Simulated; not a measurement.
All numbers below come from DFT PBE, scalar-relativistic, plane waves, PAW. All cells share a 420 eV cutoff and Γ-centred k meshes spaced at most about 0.3 Å⁻¹ (about 0.25 or finer for metals, 2π included). No spin polarisation.

These are static total energies at zero pressure.

Two forms of CaBe were relaxed alike.

A.

```yaml
crystal:
  lattice:
    - [3.87605, 0.00000, 0.00000]
    - [-1.93802, 3.35675, 0.00000]
    - [0.00000, 0.00000, 3.92753]
  atoms:
    - { symbol: Ca, position: [0.00000, 0.00000, 0.00000] }
    - { symbol: Be, position: [0.66667, 0.33333, 0.50000] }
```

B.

```yaml
crystal:
  lattice:
    - [5.00725, 0.00000, 0.00000]
    - [-2.50362, 4.33640, 0.00000]
    - [0.00000, 0.00000, 4.16824]
  atoms:
    - { symbol: Ca, position: [0.33333, 0.66667, 0.25000] }
    - { symbol: Ca, position: [0.66667, 0.33333, 0.75000] }
    - { symbol: Be, position: [0.00000, 0.00000, 0.00000] }
    - { symbol: Be, position: [0.00000, 0.00000, 0.50000] }
```

Problem. Which form is favoured at zero pressure, and by what margin per atom?

Solution. B is lower, by 0.49 eV/atom. A has the tungsten carbide type, space group P-6m2 (No. 187), 25.6 Å³/atom and no gap on its mesh; B has space group P6_3/mmc (No. 194), 22.6 Å³/atom and no gap. Counting all near atoms (those within 1.25 times the shortest distance at each site; a plus sign parts nearer from farther groups), A has Ca 6, Be 6 and B has Ca 6+6, Be 2. The denser one is the lower, and pressure would at first widen the difference. Even the lower one lies +0.22 eV/atom against the reference forms of the elements (uncorrected), so neither is stable at this level. Origin: A, invented; B, invented, then shaken at random and relaxed again.

Cells relaxed within their symmetry can be saddle points.
